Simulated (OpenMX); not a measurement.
Crystal: GePd.

```
Ge Pd
1.0
     3.17167    0.00000    0.00000
     0.00000    3.17167    0.00000
     0.00000    0.00000    3.17167
Ge Pd
1 1
Direct
  0.00000 0.00000 0.00000
  0.50000 0.50000 0.50000
```

The cell was built by a generator and needn't be a form met in nature.

Base run:

```yaml
Program: OpenMX 3.8.5
Functional: PBE
Dispersion: D4
Potentials_or_basis: OpenMX 2013 PBE set, Ge7.0-s3p2d2, Pd7.0-s3p2d2, grid cutoff 400 Ry
k_mesh: 7 × 7 × 7
Occupations: fermi-dirac, width 0.05 eV
Spin: no spin polarisation
```

Its results: band gap on the k mesh none (metal or under the smearing width); pressure -1.4 GPa.

**Question.** After a change of settings the same cell gave: band gap on the k mesh none (metal or under the smearing width); pressure 2.8 GPa. Which change was it?
A. dispersion from D4 to none
B. dispersion from D4 to D3(BJ)
C. dispersion from D4 to D3

**Answer.** A.

Dispersion adds attraction, which lowers the pressure at fixed volume and, as a term added to the energy, leaves the levels alone.

Caveats: the basis of atomic orbitals isn't converged, which shifts pressures, moduli and gaps; pairwise dispersion overbinds metals, which lowers pressure and volume (some runs).

Wall time of the runs with 2 atoms in the input: PBE single point, 2.7 min; PBE+D3(BJ) single point, 2.7 min; PBE+D4 single point, 2.7 min; PBE+D3 single point, 2.7 min. They ran on one thread of Intel Xeon 6975P-C (Granite Rapids). This isn't a like-for-like benchmark. The hosts were shared, so the times are rough.
